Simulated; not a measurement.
Theory: DFT PBE, scalar-relativistic, plane waves, PAW. All cells share a 420 eV cutoff and Γ-centred k meshes spaced at most about 0.3 Å⁻¹ (about 0.25 or finer for metals, 2π included). No spin polarisation in the final relaxations.

All energies are static (0 K, no zero-point motion).

Compare these two cells of TiSi2N3, each relaxed at this level.

A.

```xyz
6
Lattice="5.4866 -1.4533 0.0000 5.4866 1.4533 0.0000 -0.7825 0.0000 3.7319" Properties=species:S:1:pos:R:3 pbc="T T T"
Ti    5.3282    0.0000    1.7384
Si    1.6529    0.0000    0.4519
Si    8.5521    0.0000    2.5894
N    10.0612    0.0000    3.4362
N     3.1664    0.0000    1.6100
N     6.9138    0.0000    3.2360
```

B.

```xyz
6
Lattice="2.8098 0.0000 0.0000 -1.4049 2.4334 0.0000 0.0000 0.0000 7.7018" Properties=species:S:1:pos:R:3 pbc="T T T"
Ti    0.0000    0.0000    3.8509
Si    1.4049    0.8111    6.4407
Si    0.0000    1.6222    1.2611
N     0.0000    1.6222    5.5619
N     1.4049    0.8111    2.1399
N     0.0000    0.0000    0.0000
```

Question: Which is lower in energy, and by how much?

Answer: A is lower, by 192 meV/atom. A has space group Cm (No. 8), 9.9 Å³/atom and no gap on its mesh; B has Ti and Si ordered on rock salt sites, space group P-3m1 (No. 164), 8.8 Å³/atom and no gap. Counting N atoms around Si and Ti (those within 1.25 times the shortest such distance or 1.15 times the sum of covalent radii; a plus sign parts nearer from farther groups), A has Ti 6, Si 4 and B has Ti 6, Si 3+3. The lower one is the more open, so pressure narrows the difference. In A, around Ti lie 2 N at 2.17–2.18 Å, 2 N at 2.36 Å, 2 N at 2.50 Å, 2 Si at 2.65 Å, 2 Si at 2.82 Å and 2 Ti at 2.91 Å; Si on its first site has 4 N at 1.82–1.93 Å and 2 Ti at 2.65 Å; N on its first site is surrounded by 1 Si at 1.73 Å, 1 Si at 1.93 Å, 2 Ti at 2.36 Å and 2 Ti at 2.50 Å; 3 more sites not described. In B, Ti has 6 N at 2.36 Å and 6 Ti at 2.81 Å; Si is surrounded by 3 N at 1.85 Å and 3 N at 2.05 Å; N on a site of symmetry 3m is surrounded by 3 Si at 1.85 Å and 3 Ti at 2.36 Å; 1 more site not described. Both come from invented guesses.

Cells relaxed within their symmetry can be saddle points.

Cost: of two of the runs behind this (PBE cell relaxation; inputs of 6 atoms), the shorter took 36 s of wall time and the longer 7.2 min, on one thread of Intel Xeon 6975P-C (Granite Rapids). Launch command: `dft run input.yaml --threads 1 --pin off --max-ram 2560MiB --backend cpu --events-out ev --progress --plain --runs-dir out`. The hosts were shared, so the times are rough. The program was a development build.
